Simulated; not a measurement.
Theory: DFT PBE, scalar-relativistic, plane waves, PAW. All cells share a 420 eV cutoff and Γ-centred k meshes spaced at most about 0.3 Å⁻¹ (about 0.25 or finer for metals, 2π included). Spin is collinear in cells that carry moments; the others ran without spin or lost their moments.

These are static total energies at zero pressure.

Two forms of Sr₄NbO were relaxed alike.

A. (parallel moments up to 3.3 μB, with smaller opposite ones on O) Space group F-43m (No. 216), cubic, a = 9.818 Å. Sr has 6 Sr at 3.46–3.48 Å, 3 Nb at 4.07 Å and 3 O at 4.07 Å; Nb has 12 Sr at 4.07 Å and 4 O at 4.25 Å; O has 12 Sr at 4.07 Å and 4 Nb at 4.25 Å (long contacts).

B. (no moments) Space group P4/mmm (No. 123), tetragonal, a = 3.388 Å, c = 15.447 Å. Sr on its first site has 4 O at 2.85 Å, 1 Sr at 3.09 Å and 4 Sr at 3.39 Å; Sr on its second site is surrounded by 4 Sr at 3.39 Å and 4 Nb at 3.46 Å; around Nb lie 4 Nb at 3.39 Å and 8 Sr at 3.46 Å; O is surrounded by 8 Sr at 2.85 Å and 4 O at 3.39 Å.

Question: Which form is favoured at zero pressure, and by what margin per atom?

Answer: B is lower, by 1.35 eV/atom. A has space group F-43m (No. 216), 39.4 Å³/atom and no gap on its mesh; B has space group P4/mmm (No. 123), 29.6 Å³/atom and no gap. Counting Nb or Sr atoms around O (for each partner element, those within 1.25 times its shortest distance or 1.15 times the sum of covalent radii, where it is the nearest in units of that sum or under 1.3; the shortest distance is added where it is long for a bond), A has O 12 from 4.1 Å and B has O 8. Their magnetic states differ too. The denser one is the lower, and pressure would at first widen the difference. Both come from invented guesses.

A magnetic state wasn't ruled out in cells without spin, among them P4/mmm. Another magnetic order may lie lower. Cells relaxed within their symmetry can be saddle points.
